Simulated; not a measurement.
The computed numbers are results of r²SCAN, scalar-relativistic (no spin polarisation) in a plane-wave PAW code at 500 eV, 12×12×12 k-mesh, Gaussian smearing of 0.05 eV; PAW files: the program's generated set soft_2.

A crystal of composition RhX, relaxed at this level of theory, gives this pattern between 10° and 80°.

Cu Kα1 powder pattern (kinematic, no thermal factors).
2θ (°) (relative intensity): 33.25 (100), 47.73 (71), 59.40 (24), 69.80 (11), 79.53 (31)

Which lattice and cell does the pattern come from?

Cubic, space group Fm-3m (No. 225), a = 5.385 Å, b = 5.385 Å, c = 5.385 Å, α = 90.00°, β = 90.00°, γ = 90.00°. The line positions fix the lattice at most, not the space group, and lines under 1 % of the strongest aren't listed; this is the group of the computed cell.

The calculation on RhX, where X is one element, gave:

- Band gap: zero (metallic)
- Density of states at the Fermi level: 0.77 states/(eV·atom)
- Bader charges: Rh -0.45; X 0.45 e
- Formation energy from the elements (0 K, uncorrected): -0.13 eV/atom
- Bulk modulus (Birch–Murnaghan): 133 GPa
- Pressure derivative B0′: 4.8

Sites: Rh on 4b, X on 4a.

Which element is X?
A. Sb
B. Te
C. Sn
D. I

A. X is Sb, so the compound is RhSb.

This is a trial structure; measured cells of the compound in the Crystallography Open Database are in space group Pnma.

Scalar-relativistic only: spin–orbit splittings of the heavy atoms' levels are missing.

Run times: 6 of the runs behind this (r2SCAN single point; inputs of 2 atoms) took 6.1 to 31 s of wall time each (median 6.3 s), on 2 threads of Arm Neoverse N1. Launch command: `dft run input.yaml --threads 2 --pin off --max-ram 2662MiB --backend cpu --events-out ev --progress --plain --runs-dir out`. The hosts were shared with other jobs. The program was a development build.
